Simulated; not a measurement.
NbP2: reading a single point

```xyz
6
Lattice="0.0000 3.2606 0.0000 4.5102 -1.6303 0.0000 -0.8158 1.6303 -6.5404" Properties=species:S:1:pos:R:3 pbc="T T T"
P     0.3512    1.8488   -6.3723
P     3.3432    1.8488   -0.1681
Nb    1.1662    3.2606   -4.5495
Nb    2.5281    0.0000   -1.9909
P     3.0983    1.5912   -3.9713
P     0.5960    1.5912   -2.5691
```

Single point with PBE, no spin polarisation. Cutoff 420 eV, PAW datasets, 6×6×6 Γ-centred k mesh, cold filling (width 0.1398 eV).

**Question.** Where is the largest force?

**Answer.** The largest is on P1 (and as large on other atoms): 1.40 eV/Å, components (-0.81, -1.11, -0.30). It makes 53° with the line to a nearest neighbour, P2 at 2.36 Å.

**Question.** Is it stable against the elements?

**Answer.** -0.67 eV an atom against the elements' usual phases (free molecules for gases, crystals otherwise, with no correction for O₂ or N₂), so it is bound against them; other compounds may still compete. Relaxing would lower it.

**Question.** What does the stress say?

**Answer.** The pressure is 1.7 GPa (compression positive), so with the atoms held at these fractions the cell would first expand; the forces are large, so a full relaxation may end otherwise. The principal stresses -4.1, 3.0, 6.2 GPa differ, so its shape would change too.

**Question.** Metal or insulator?

**Answer.** It is a metal, with about 0.32 states/eV a cell as the mean within 0.25 eV of the Fermi level, mostly Nb d (54 %) and P p (41 %).

**Question.** How is the charge shared?

**Answer.** Bader charges in e: Nb +1.32, P -0.83 to -0.49. In the mean Nb gives up most and P takes most.

Origin: a known structure type with other elements, at an estimated volume, so it need not be a known compound. Caveats: the k mesh is coarse if the cell is a metal.

The run behind this (6 atoms in its input) needed 82 s (wall time) on one thread (processor not recorded). The program was a development build.
